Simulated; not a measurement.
Wurtzite BP, relaxed with r2SCAN, was run in a plane-wave code under altered settings. All numbers are computed, without spin polarisation but where a row says otherwise.

```
CELL_PARAMETERS angstrom
3.19081 0.00000 0.00000
-1.59541 2.76333 0.00000
0.00000 0.00000 5.29537
ATOMIC_POSITIONS crystal
B 0.33333 0.66667 0.00043
B 0.66667 0.33333 0.50043
P 0.33333 0.66667 0.37457
P 0.66667 0.33333 0.87457
```

The base run's other keys:
```yaml
kpoints:
  mp_grid: { grid: [6, 6, 2] }
hamiltonian:
  xc: hse06
scf:
  occupations: { method: fixed }
  n_extra_bands: 5
```

It takes 12 iterations with 917 plane waves at 420 eV and 14 k points, and leaves a mean stress of -1.25 GPa. The gap over this mesh is 1.710 eV.

Outcomes, with energy and stress as changes against the base:

| setting | outcome | ΔF (meV/atom) | Δ mean stress (GPa) | gap on the mesh (eV) | iterations |
| --- | --- | --- | --- | --- | --- |
| scf.exx.ecutfock_ratio: 4 | converged | 0.0 | 0.0 | 1.710 | 12 |
| PBE hybrid, exx coeff 0.1, unscreened | converged | – | +1.6 | 1.575 | 10 |
| scf.occupations: gaussian 0.5 | converged | 0.0 | 0.0 | 1.710 | 17 |
| scf.mixing.ndim: 1 | converged | 0.0 | 0.0 | 1.710 | 15 |

A dash marks a value that wasn't obtained or can't be compared. Stress is positive in compression. The base's mesh is coarse for a hybrid, so its own values aren't converged.

- PBE hybrid, exx coeff 0.1, unscreened. That is 10 % exact exchange, at all ranges, against HSE06's 25 % screened at 0.208 1/Å. The mean stress moves by +1.6 GPa and the gap on the mesh by -0.136 eV (to 1.575). Totals of different functionals aren't comparable.

Within 1 meV an atom, 0.1 GPa and 0.005 eV of the base stay: scf.exx.ecutfock_ratio: 4; scf.occupations: gaussian 0.5; scf.mixing.ndim: 1.

The stress of a hybrid is loosely converged in these runs.

The meshes of the hybrids are coarse, so their gaps aren't converged to the digits shown.

Timing: 5 timed runs behind this (inputs of 4 atoms) needed 4.5 to 5.2 s of wall time each (median 4.9 s), on 4 threads (processor not recorded). Among them: HSE06 single point, 4.9 s. Launch command: `dft run input.yaml --threads 4 --pin off --max-ram 3686MiB --backend cpu --events-out ev --progress --plain --runs-dir out`. The program was a development build.
